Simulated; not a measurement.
Level of theory: DFT PBE, scalar-relativistic, plane waves, PAW. Settings: cutoff 420 eV, Γ-centred meshes spaced at most about 0.3 Å⁻¹, and about 0.25 Å⁻¹ or finer for metals (2π included), Gaussian smearing. No spin polarisation.

All energies are static (0 K, no zero-point motion).

Two relaxed structures of Cd₄O₃:

A.

```
CELL_PARAMETERS angstrom
4.92566 0.00000 0.00000
0.00000 4.92566 0.00000
0.00000 0.00000 4.92566
ATOMIC_POSITIONS crystal
Cd 0.72318 0.27681 0.27681
Cd 0.27681 0.72318 0.27681
Cd 0.27681 0.27681 0.72318
Cd 0.72318 0.72318 0.72318
O 0.00000 0.00000 0.50000
O 0.50000 0.00000 0.00000
O 0.00000 0.50000 0.00000
```

B.

```
CELL_PARAMETERS angstrom
1.68214 0.97118 10.74757
-1.68214 0.97118 10.74757
0.00000 -1.94236 10.74757
ATOMIC_POSITIONS crystal
Cd 0.87052 0.87052 0.87052
Cd 0.37599 0.37599 0.37599
Cd 0.62401 0.62401 0.62401
Cd 0.12948 0.12948 0.12948
O 0.24708 0.24708 0.24708
O 0.00000 0.00000 0.00000
O 0.75292 0.75292 0.75292
```

**Question.** Which is lower in energy, and by how much?

**Answer.** They are level within the accuracy (5 meV/atom apart, with B the lower in these runs). A has space group P-43m (No. 215), 17.1 Å³/atom and a gap of 0.42 eV on its mesh; B has space group R-3m (No. 166), 15.0 Å³/atom and no gap. Counting O atoms around Cd (those within 1.25 times the shortest such distance or 1.15 times the sum of covalent radii, 1.27 where that leaves under three; a slash parts the counts of unlike sites), A has Cd 3 and B has Cd 3/6. In A, Cd has 3 O at 2.22 Å; around O lie 4 Cd at 2.22 Å. In B, Cd on its first site has 3 O at 2.39 Å; around Cd on its second site lie 6 O at 2.38–2.40 Å; O on a site of symmetry 3m has 6 Cd at 2.39–2.40 Å; 1 more site not described. Both come from invented guesses.

The k mesh leaves some 4 meV/atom of noise in the energy of each metallic cell. Kohn–Sham gaps at this level usually fall short of measured ones. Cells relaxed within their symmetry can be saddle points.
